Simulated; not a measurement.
All numbers below come from DFT PBE, scalar-relativistic, plane waves, PAW. Settings: cutoff 420 eV, Γ-centred meshes spaced at most about 0.3 Å⁻¹ (2π included), Gaussian smearing. No spin polarisation.

These are static total energies at zero pressure.

Compare these two cells of Sc3Al2N5, each relaxed at this level.

A.

```cif
data_structure
_symmetry_space_group_name_H-M 'I4/mmm'
_symmetry_Int_Tables_number 139
_cell_length_a 3.1177
_cell_length_b 3.1177
_cell_length_c 21.4362
_cell_angle_alpha 90.000
_cell_angle_beta 90.000
_cell_angle_gamma 90.000
_cell_volume 208.36
loop_
_atom_site_label
_atom_site_type_symbol
_atom_site_symmetry_multiplicity
_atom_site_Wyckoff_symbol
_atom_site_fract_x
_atom_site_fract_y
_atom_site_fract_z
_atom_site_occupancy
Sc1 Sc 4 e 0.50000 0.50000 0.39300 1
Sc2 Sc 2 b 0.50000 0.50000 0.00000 1
Al1 Al 4 e 0.50000 0.50000 0.20354 1
N1 N 2 a 0.00000 0.00000 0.00000 1
N2 N 4 e 0.50000 0.50000 0.10757 1
N3 N 4 e 0.00000 0.00000 0.20635 1
```

B.

```cif
data_structure
_symmetry_space_group_name_H-M 'R-3m:H'
_symmetry_Int_Tables_number 166
_cell_length_a 3.0835
_cell_length_b 3.0835
_cell_length_c 37.4451
_cell_angle_alpha 90.000
_cell_angle_beta 90.000
_cell_angle_gamma 120.000
_cell_volume 308.33
loop_
_atom_site_label
_atom_site_type_symbol
_atom_site_symmetry_multiplicity
_atom_site_Wyckoff_symbol
_atom_site_fract_x
_atom_site_fract_y
_atom_site_fract_z
_atom_site_occupancy
Sc1 Sc 6 c 0.00000 0.00000 0.29797 1
Sc2 Sc 3 b 0.33333 0.66667 0.16667 1
Al1 Al 6 c 0.66667 0.33333 0.23238 1
N1 N 6 c 0.33333 0.66667 0.26269 1
N2 N 6 c 0.00000 0.00000 0.20200 1
N3 N 3 a 0.00000 0.00000 0.00000 1
```

Question: Which is lower in energy, and by how much?

Answer: B is lower, by 8 meV/atom. A has Sc and Al ordered on rock salt sites, space group I4/mmm (No. 139), 10.4 Å³/atom and a gap of 0.15 eV on its mesh; B has Sc and Al ordered on rock salt sites, space group R-3m (No. 166), 10.3 Å³/atom and a gap of 0.52 eV. In A, Sc on a site of symmetry 4mm is surrounded by 6 N at 2.13–2.29 Å, 4 Al at 3.02 Å and 8 Sc at 3.12–3.18 Å; Al is surrounded by 1 N at 1.93 Å, 1 N at 2.06 Å, 4 N at 2.21 Å, 8 Al at 2.97–3.12 Å and 4 Sc at 3.02 Å; N on a site of symmetry 4/mmm is surrounded by 6 Sc at 2.20–2.29 Å; 3 more sites not described. In B, Sc on a site of symmetry 3m is surrounded by 6 N at 2.22 Å, 3 Al at 3.03 Å and 9 Sc at 3.08–3.19 Å; around Al lie 6 N at 2.11 Å and 6 Sc at 3.03–3.04 Å; N on a site of symmetry 3m is surrounded by 3 Al at 2.11 Å and 3 Sc at 2.22 Å; 3 more sites not described. Both come from invented guesses.

Kohn–Sham gaps at this level usually fall short of measured ones. Cells relaxed within their symmetry can be saddle points.
